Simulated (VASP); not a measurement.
**From VASP inputs to the unnamed code: ZnSe (distorted rocksalt)**

INCAR

```
LCHARG = .FALSE.
IBRION = -1
METAGGA = R2SCAN
NBANDS = 16
LWAVE = .FALSE.
NSW = 0
ENCUT = 520
ISMEAR = -1
ALGO = Normal
PREC = Accurate
LREAL = .FALSE.
SIGMA = 0.02
NELM = 120
EDIFF = 1E-7
LASPH = .TRUE.
ISIF = 2
```

KPOINTS

```
KPOINTS created by Atomic Simulation Environment
0
Gamma
6 6 6
0 0 0
```

POSCAR

```
Zn Se
 1.0000000000000000
    -0.0132000000000000    2.5787000000000000    2.7740999999999998
     2.6852000000000000   -0.0436000000000000    2.8043999999999998
     2.7027999999999999    2.6267000000000000   -0.0612000000000000
 Zn  Se
   1   1
Cartesian
  2.6827134000000004  2.5128708300000002  5.5421797199999991
  2.6926585200000002  2.6064153999999999  2.7387244799999997
```

VASP ran with the recommended PBE PAW datasets (18 valence electrons in the cell).

Task: Write an unnamed-code input for this cell and level of theory.

Result: 

```yaml
crystal:
  lattice:
    - [-0.0132, 2.5787, 2.7741]
    - [2.6852, -0.0436, 2.8044]
    - [2.7028, 2.6267, -0.0612]
  atoms:
    - { symbol: Zn, position: [0.9872, 0.9998, 0.0041] }
    - { symbol: Se, position: [0.5004, 0.4927, 0.5092] }
kpoints:
  mp_grid: { grid: [6, 6, 6] }
hamiltonian:
  xc: r2scan
scf:
  occupations: { method: fermi_dirac, width: 0.02 }
  n_extra_bands: 4
output:
  forces: true
  stress: true
  eigenvalues: true
```

Other inputs would serve too.

```json
{"": "gap between bands v and c on the k mesh", "VASP": "-0.86 eV (bands overlap: a metal)", "unnamed code": "-0.85 eV (bands overlap: a metal)"}
{"": "least direct gap on the k mesh", "VASP": "1.24 eV", "unnamed code": "1.25 eV"}
{"": "pressure", "VASP": "-3.6 GPa", "unnamed code": "-3.7 GPa"}
{"": "largest force", "VASP": "0.06 eV/Å", "unnamed code": "0.07 eV/Å"}
```

The two codes use different PAW datasets and cutoffs. VASP's cell holds 18 valence electrons and the unnamed code's 28. The unnamed code's stress includes a Pulay correction; VASP's doesn't.
